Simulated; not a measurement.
Input

```yaml
crystal:
  lattice:
    - [3.5543775237, 0.0, 0.0]
    - [-1.7771887618, 3.0781812301, 0.0]
    - [0.0, 0.0, 5.69590723]
  atoms:
    - { symbol: Gd, position: [0.3333333333, 0.6666666667, 0.25], spin: 7.4 }
    - { symbol: Gd, position: [0.6666666667, 0.3333333333, 0.75], spin: 7.4 }
hamiltonian:
  xc: rpbe
  pseudopotentials:
    kind: paw
    paw:
      Gd: "pseudopotentials/Gd.paw"
basis:
  ecutwfc: 420
  fft_grid_basis: typed
kpoints:
  mp_grid: { grid: [13, 13, 7], shift: [0, 0, 0] }
magnetization:
  spin_polarized: true
scf:
  occupations: { method: fermi_dirac, width: 0.05 }
output:
  stress: true
```

and its output:

```
Engine: dft, x86_64-unknown-linux-gnu
Pseudopotentials: kind: paw
Pseudopotential: Gd, paw, valence charge 18, recommended cutoff 420 eV (normal) 
Functional definition: RPBE
  parameter kappa = 0.804
  parameter beta = 0.06672455060314922
  exchange = rpbe_x(kappa = kappa, mu = beta*pi^2/3)
  correlation = pbe_c(beta = beta)
Crystal: 2 atoms, lattice volume = 62.319 Å³
Basis set: ecut = 420 eV, 1213 PW (Γ)
Bands: 31, of which v1, the nominal top of the filled ones, is band 18 counted from 1 (17 counted from 0)
Symmetry: 24 space group operations
Space group: P63/mmc (ITA 194), of the structure as read, at distance tolerance 4.0e-5 Å
Magnetic group: BNS 194.263 (UNI 1493), of the structure as read, at distance tolerance 4.0e-5 Å
k-points: 84 of 1183
Non-local potential: Gd, projectors of the file, l = 0: 3, l = 1: 2, l = 2: 2, l = 3: 3
PAW form: soft (Blöchl's): semilocal exchange-correlation on the pseudo side does not see the compensation charge
PAW frozen core: Gd, regenerated for the run's functional, and the local potential with it (the file was generated under x = pbe(κ = 0.804, μ = 0.2195149727645171), c = pbe(β = 0.06672455060314922))
PAW one-centre angular grid: Gd, 590 points (default); XC on 64 Gauss nodes
Initial density: superposition of atomic densities (chi_scale 0.1, normalization cell)
Starting moments: Σ|m| = 14.8 μB on 2 of 2 sites
Initial wavefunctions: pseudopotential atomic-orbital guess
Functional: x = rpbe, c = pbe(β = 0.06672455060314922)
iter 1 solved again at ethr=1.24e-3 eV; its pass at ethr=3.10e-3 eV (dr2=4.48e-1 eV) is discarded
SCF iter   1: F=—  HF=-18685.695291 eV  |F-HF|=—  |Δ(HF+E_count)|=         —  Δρ=3.17e-2 (↑8.12e-3 ↓3.17e-2)  dr2=4.45e-1  dr2_m=1.96e-1  M=14.630 μB ∫|m|=14.630 μB  β_m=0.30  ethr=1.24e-3  ⟨swp⟩=1.0  Hψ=24658  notcnv=0
Mixer restart at iter 1: flushing history
spin=Collinear: Kerker preconditioning applied to the charge; magnetization (m = ρ↑ − ρ↓) channel mixes plain (no charge-response kernel on spin).
SCF iter   2: F=—  HF=-18685.866880 eV  |F-HF|=—  |Δ(HF+E_count)|=   1.72e-1  Δρ=2.64e-2 (↑7.68e-3 ↓2.64e-2)  dr2=3.04e-1  dr2_m=1.46e-1  M=14.694 μB ∫|m|=14.694 μB  β_m=0.38  ethr=1.24e-3  ⟨swp⟩=2.1  Hψ=6861  notcnv=0
SCF iter   3: F=—  HF=-18686.172656 eV  |F-HF|=—  |Δ(HF+E_count)|=   3.06e-1  Δρ=1.37e-2 (↑2.98e-3 ↓1.37e-2)  dr2=1.33e-1  dr2_m=2.77e-2  M=14.972 μB ∫|m|=14.972 μB  β_m=0.51  ethr=8.45e-4  ⟨swp⟩=2.8  Hψ=10544  notcnv=0  defer=18
SCF iter   4: F=—  HF=-18686.264068 eV  |F-HF|=—  |Δ(HF+E_count)|=   9.14e-2  Δρ=3.79e-3 (↑1.75e-3 ↓3.79e-3)  dr2=6.40e-3  dr2_m=2.70e-3  M=15.186 μB ∫|m|=15.186 μB  β_m=0.75  ethr=3.69e-4  ⟨swp⟩=3.0  Hψ=12232  notcnv=0  defer=17
SCF iter   5: F=—  HF=-18686.276445 eV  |F-HF|=—  |Δ(HF+E_count)|=   1.24e-2  Δρ=1.39e-3 (↑8.31e-4 ↓1.39e-3)  dr2=1.58e-3  dr2_m=4.87e-4  M=15.251 μB ∫|m|=15.251 μB  β_m=0.88  ethr=1.78e-5  ⟨swp⟩=2.2  Hψ=10825  notcnv=0  defer=22
SCF iter   6: F=—  HF=-18686.278794 eV  |F-HF|=—  |Δ(HF+E_count)|=   2.35e-3  Δρ=2.78e-4 (↑2.41e-4 ↓2.78e-4)  dr2=4.63e-5  dr2_m=2.96e-5  M=15.306 μB ∫|m|=15.306 μB  β_m=0.94  ethr=4.39e-6  ⟨swp⟩=2.0  Hψ=9660  notcnv=0  defer=22
SCF iter   7: F=—  HF=-18686.279048 eV  |F-HF|=—  |Δ(HF+E_count)|=   2.54e-4  Δρ=1.37e-4 (↑8.36e-5 ↓1.37e-4)  dr2=1.38e-5  dr2_m=5.31e-6  M=15.323 μB ∫|m|=15.323 μB  β_m=0.97  ethr=1.29e-7  ⟨swp⟩=2.4  Hψ=8608  notcnv=0  defer=22
SCF iter   8: F=—  HF=-18686.279114 eV  |F-HF|=—  |Δ(HF+E_count)|=   6.65e-5  Δρ=3.77e-5 (↑1.53e-5 ↓3.77e-5)  dr2=1.79e-6  dr2_m=1.76e-7  M=15.335 μB ∫|m|=15.335 μB  β_m=0.98  ethr=3.82e-8  ⟨swp⟩=2.7  Hψ=8718  notcnv=0  defer=22
SCF iter   9: F=—  HF=-18686.279118 eV  |F-HF|=—  |Δ(HF+E_count)|=   4.01e-6  Δρ=1.46e-5 (↑6.38e-6 ↓1.46e-5)  dr2=3.01e-7  dr2_m=1.85e-8  M=15.336 μB ∫|m|=15.336 μB  β_m=0.99  ethr=4.97e-9  ⟨swp⟩=2.1  Hψ=8423  notcnv=0  defer=22
SCF iter  10: F=—  HF=-18686.279118 eV  |F-HF|=—  |Δ(HF+E_count)|=   3.32e-7  Δρ=3.85e-6 (↑1.01e-6 ↓3.85e-6)  dr2=8.08e-9  dr2_m=2.55e-9  M=15.336 μB ∫|m|=15.336 μB  β_m=1.00  ethr=8.36e-10  ⟨swp⟩=2.3  Hψ=8458  notcnv=0  defer=22
SCF iter  11: F=-18686.279118 eV  HF=-18686.279118 eV  |F-HF|=6.15e-10  |Δ(HF+E_count)|=   2.48e-8  Δρ=9.94e-7 (↑4.70e-7 ↓9.94e-7)  dr2=4.47e-10  dr2_m=2.27e-10  M=15.336 μB ∫|m|=15.336 μB  ethr=2.24e-11  ⟨swp⟩=2.5  Hψ=17478  notcnv=0
SCF 1 converged in 11 iterations: F = -18686.279118 eV  dr2 = 4.47e-10
SCF converged after 11 iterations
Magnetization: 15.3364 μB (25.6682 up, 10.3318 down)
Absolute magnetization: 15.3364 μB (∫|ρ↑−ρ↓|, with the PAW one-centre terms)
Spin contamination: 0.0200 ħ² per cell (⟨S²⟩ above its minimum at these occupations)
Per-site moments (μB) at R_I (Å): [(7.372433944152044, 1.4479889708762046), (7.372433944152043, 1.4479889708762046)]
Free energy (F): -18686.279118 eV
Harris-Foulkes:  -18686.279118 eV  (|F-HF|=6.15e-10)
Internal energy: -18686.254477 eV  (E = F + TS)
E sigma→0 (E₀):  -18686.266798 eV
Entropy (-TS):   -0.024642 eV (-12.321 meV/atom)
Fermi energy:    13.217424 eV
--- Per-component energies (eV) ---
  E_band       = -28.246281
  E_kinetic    = 808.426403
  E_local      = -4101.018810  (includes V_loc(G=0)·N_el)
  E_nonlocal   = 575.422037
  E_hartree    = 1700.474851
  E_xc         = -468.300658
  E_vxc        = -506.934032  (∫ρ·V_xc dr)
  E_paw        = -12919.145198  (= ΣΔE_a)
  E_vpaw       = -205.093217  (= ΣTr[D̂ρ^β])
  E_aug_tail   = 0.000000  (compensation charges beyond the density's cutoff)
  E_ewald      = -4281.843387
  E_core_change = -0.269715  (= ΣΔE_core)
  E_smearing   = -0.024642  (= −TS)
  E_closure    = -0.000000  (closes the sum)
  Σ components = -18686.279118   (vs F -18686.279118, Δ=0.00e0)
--- Stress (GPa, compression-positive) ---
        4.837690       0.000000       0.000000
        0.000000       4.837690       0.000000
        0.000000       0.000000       4.813634
  P = ⅓ Tr σ = 4.8297 GPa (48.297 kbar)
```

Open f shells have many self-consistent states, so the state found may not be the lowest.

Run time: the RPBE equation of state behind this (2 atoms in its input) needed 4.8 s on 4 threads (processor not recorded). The program was a development build.
